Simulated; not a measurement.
HfTe₂ in the CdI2-type structure was put through the program (plane waves). It starts from the PBE-D3(BJ) minimum.

Starting structure:
```
Hf Te
1.0
     3.89044    0.00000    0.00000
    -1.94522    3.36922    0.00000
     0.00000    0.00000    6.59594
Hf Te
1 2
Direct
  0.00000 0.00000 0.00000
  0.33333 0.66667 0.27158
  0.66667 0.33333 0.72842
```

What the program printed (shortened):
```
Pseudopotential: Hf, paw, valence charge 26, recommended cutoff 500 eV (meta_gga)
Pseudopotential: Te, paw, valence charge 16, recommended cutoff 500 eV (meta_gga)
Functional definition: r2SCAN+rVV10
Crystal: 3 atoms, lattice volume = 86.458 Å³
Basis set: ecut = 500 eV, 2191 PW (Γ)
Bands: 35, of which v1, the nominal top of the filled ones, is band 29 counted from 1 (28 counted from 0)
Symmetry: 12 space group operations
Space group: P-3m1 (ITA 164)
k-points: 69 of 576
rVV10 density: all electrons in the spheres
preconditioner: auto → LDOS  [metal: Δε(μ)=0.002 eV  σ=0.020 eV  ℏωp=21.9 eV  β→1.0]
relax step 1: F+E_penalty+E_count = -29718.78934965 eV  max|allowed force component| = 2.532e-1 eV/Å  Δτ_max = 0.0000 Å  P = +1.357 GPa  Ω = 86.458 Å³
relax step 2: F+E_penalty+E_count = -29718.76384671 eV  max|allowed force component| = 7.026e-1 eV/Å  Δτ_max = 0.1945 Å  P = +1.206 GPa  Ω = 96.435 Å³  (rejected)
relax step 3: F+E_penalty+E_count = -29718.83339339 eV  max|allowed force component| = 1.064e-1 eV/Å  Δτ_max = 0.0923 Å  P = +0.429 GPa  Ω = 92.088 Å³
relax step 4: F+E_penalty+E_count = -29718.83474868 eV  max|allowed force component| = 1.237e-2 eV/Å  Δτ_max = 0.0046 Å  P = +0.067 GPa  Ω = 92.325 Å³
relax step 5: F+E_penalty+E_count = -29718.83481349 eV  max|allowed force component| = 2.137e-3 eV/Å  Δτ_max = 0.0012 Å  P = -0.003 GPa  Ω = 92.471 Å³
relax step 6: F+E_penalty+E_count = -29718.83564423 eV  max|allowed force component| = 2.190e-3 eV/Å  Δτ_max = 0.0000 Å  P = +0.004 GPa  Ω = 92.471 Å³  (SCF on a basis re-selected at this cell)
Free energy (F): -29718.835644 eV
Internal energy: -29718.835102 eV  (E = F + TS)
E sigma→0 (E₀):  -29718.835373 eV
Entropy (-TS):   -0.000543 eV (-0.181 meV/atom)
Fermi energy:    10.923530 eV
--- Per-component energies (eV) ---
  E_band       = -707.923646
  E_kinetic    = 781.464765
  E_local      = -10090.315653
  E_nonlocal   = -1869.186317
  E_hartree    = 5157.751743
  E_xc         = -506.369781
  E_vxc        = -514.001621
  E_paw        = -16324.024954
  E_vpaw       = 640.901986
  E_vtau       = 27.709290
  E_ewald      = -6869.046170
  E_core_change = 0.891233
  E_smearing   = -0.000543
--- Forces (eV/Å), atoms counted from 1 ---
  atom   1  Hf      0.00000      0.00000      0.00000
  atom   2  Te      0.00000      0.00000    -0.00219
  atom   3  Te      0.00000      0.00000      0.00219
--- Stress (GPa, compression-positive) ---
       -0.001107       0.000000       0.000000
        0.000000      -0.001107       0.000000
        0.000000       0.000000       0.014694
  P = ⅓ Tr σ = 0.0042 GPa (0.042 kbar)
--- Relaxed structure (5 steps of the walk, 4 accepted, 1 SCFs on fresh bases) ---
  F+E_penalty+E_count = -29718.83564423 eV   max|allowed force component| = 2.190e-3 eV/Å
  cell:  # Å, volume = 92.4709 Å³
    - [3.974307, 0.000000, 0.000000]
    - [-1.987153, 3.441850, 0.000000]
    - [0.000000, 0.000000, 6.760078]
  atoms:
    - { symbol: Hf, position: [0.000000, 0.000000, 0.000000] }
    - { symbol: Te, position: [0.333333, 0.666667, 0.258096] }
    - { symbol: Te, position: [0.666667, 0.333333, 0.741904] }
```

Question: What input produced it? Give the YAML.

Answer:
```yaml
crystal:
  # lattice and atoms as above
kpoints:
  mp_grid: { grid: [12, 12, 4] }
hamiltonian:
  xc: r2scan
  dispersion: rvv10
scf:
  occupations: { method: fermi_dirac, width: 0.02 }
relax:
  f_tol: 0.005
  cell: {}
```
The relax steps with a changing cell volume need the relax block with cell. The term E_vtau belongs to a meta-GGA, which reads the kinetic-energy density. Not every key shows in the log; this is the file that was used.

The values are computed, spin-unpolarised, and not measurements.

Wall times with 3 atoms in the input: PBE band structure, 8.8 s; PBE-D3(BJ) relaxation, 16 s; r2SCAN+rVV10 relaxation, 81 s. They ran on 2 threads (processor not recorded). This isn't a like-for-like benchmark. The program was a development build.
